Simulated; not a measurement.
All numbers below come from an electronic-structure code, DFT PBE, scalar-relativistic, plane waves, PAW. All cells share a 420 eV cutoff and Γ-centred k meshes spaced at most about 0.3 Å⁻¹ (about 0.25 or finer for metals, 2π included). No spin polarisation.

Each guess is relaxed in cell and atoms at zero pressure, on a coarse mesh first where it starts far from rest and then on a converged one. The steps can't lower the symmetry of the start, but it can rise. Energies are static (0 K, no zero-point motion).

Two unrelaxed guesses for Y3RhAu:

A.

```yaml
crystal:
  lattice:
    - [5.11381, 0.00000, 0.00000]
    - [0.00000, 5.11381, 0.00000]
    - [0.00000, 0.00000, 5.11381]
  atoms:
    - { symbol: Y, position: [0.00000, 0.50000, 0.50000] }
    - { symbol: Y, position: [0.50000, 0.00000, 0.50000] }
    - { symbol: Y, position: [0.50000, 0.50000, 0.00000] }
    - { symbol: Rh, position: [0.00000, 0.00000, 0.00000] }
    - { symbol: Au, position: [0.50000, 0.50000, 0.50000] }
```

B.

```yaml
crystal:
  lattice:
    - [5.00362, 0.00000, 0.00000]
    - [0.00000, 5.00362, 0.00000]
    - [0.00000, 0.00000, 5.00362]
  atoms:
    - { symbol: Y, position: [0.50000, 0.00000, 0.50000] }
    - { symbol: Y, position: [0.50000, 0.50000, 0.00000] }
    - { symbol: Y, position: [0.00000, 0.50000, 0.50000] }
    - { symbol: Rh, position: [0.50000, 0.50000, 0.50000] }
    - { symbol: Au, position: [0.00000, 0.00000, 0.00000] }
```

**Question.** Do they relax into the same structure? If not, which is lower?

**Answer.** No. B ends lower, by 0.54 eV/atom. A: Pm-3m at 26.7 Å³/atom → Pm-3m (antiperovskite type) at 31.4 Å³/atom; B: Pm-3m at 25.1 Å³/atom → Pm-3m (antiperovskite type) at 29.6 Å³/atom. Counting all near atoms (those within 1.25 times the shortest distance at each site; a plus sign parts nearer from farther groups), the end of A has Y 2, Rh 12+8, Au 6 and the end of B has Y 2, Rh 6, Au 12+8. End of A. Conventional cell: a = 5.397 Å. Around Y lie 2 Au at 2.70 Å, 4 Rh at 3.82 Å and 8 Y at 3.82 Å; around Rh lie 12 Y at 3.82 Å; Au has 6 Y at 2.70 Å. End of B. Conventional cell: a = 5.288 Å. Around Y lie 2 Rh at 2.64 Å, 4 Au at 3.74 Å and 8 Y at 3.74 Å; Rh has 6 Y at 2.64 Å; around Au lie 12 Y at 3.74 Å.

Ends held by symmetry can be saddle points. Spin–orbit coupling, which can matter for Au, is left out.
